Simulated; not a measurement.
**TmCu: stable or not**

The structure comes from a generated guess, relaxed at this level; another structure or a mixture of phases may lie lower.

Computed with DFT PBE, scalar-relativistic, plane waves, PAW, and for the lanthanide a 4f-in-core norm-conserving potential. Settings of the last relaxation (2-atom cell): 690 eV, 16×16×16 k points, Gaussian smearing of 0.10 eV, no spin polarisation.

```cif
data_structure
_symmetry_space_group_name_H-M 'Pm-3m'
_symmetry_Int_Tables_number 221
_cell_length_a 3.4099
_cell_length_b 3.4099
_cell_length_c 3.4099
_cell_angle_alpha 90.000
_cell_angle_beta 90.000
_cell_angle_gamma 90.000
_cell_volume 39.65
loop_
_atom_site_label
_atom_site_type_symbol
_atom_site_symmetry_multiplicity
_atom_site_Wyckoff_symbol
_atom_site_fract_x
_atom_site_fract_y
_atom_site_fract_z
_atom_site_occupancy
Tm1 Tm 1 a 0.00000 0.00000 0.00000 1
Cu1 Cu 1 b 0.50000 0.50000 0.50000 1
```

The zero of energy is the elements' standard structures at the same level; no fitted shifts are applied.

Task: These tests were run: energy against the elements; phonons at Γ; elastic tensor. What do they show?

Result:

```tsv
test	result
energy against the elements	−0.35 eV/atom
phonons at Γ	lowest optical mode 140 cm⁻¹
elastic tensor	least eigenvalue 48 GPa
```

It fails none of these tests. Whether a mixture of other phases lies lower isn't tested here. Phonons away from Γ weren't computed.

The run for the phonons used a 16×16×16 k mesh and Fermi–Dirac smearing of 0.15 eV. The run for the elastic tensor used a 16×16×16 k mesh and Fermi–Dirac smearing of 0.15 eV.

The lanthanide is trivalent by construction, without f bands, f moments or other valences. The reference runs of the other elements, and any phases without the lanthanide, used 420 eV, which shifts energies against them by under 10 meV/atom. The lanthanide's reference is the lowest of its hcp, dhcp and fcc cells.

Wall-clock times, where recorded: PBE single point (2 atoms), 4.2 s; PBE cell relaxation (2 runs, 2 atoms), 22 s to 1.9 min each; PBE phonon run, 6.2 min; PBE elastic-constant run (2 atoms), 10 min. They ran on one thread of Intel Xeon at 2.5 GHz (Skylake/Cascade Lake). Launch command: `dft run input.yaml --threads 1 --pin off --max-ram 2560MiB --backend cpu --events-out ev --progress --plain --runs-dir out`. The times give a sense of scale, and aren't a controlled comparison. The hosts were shared, so the times are rough. The program was a development build.
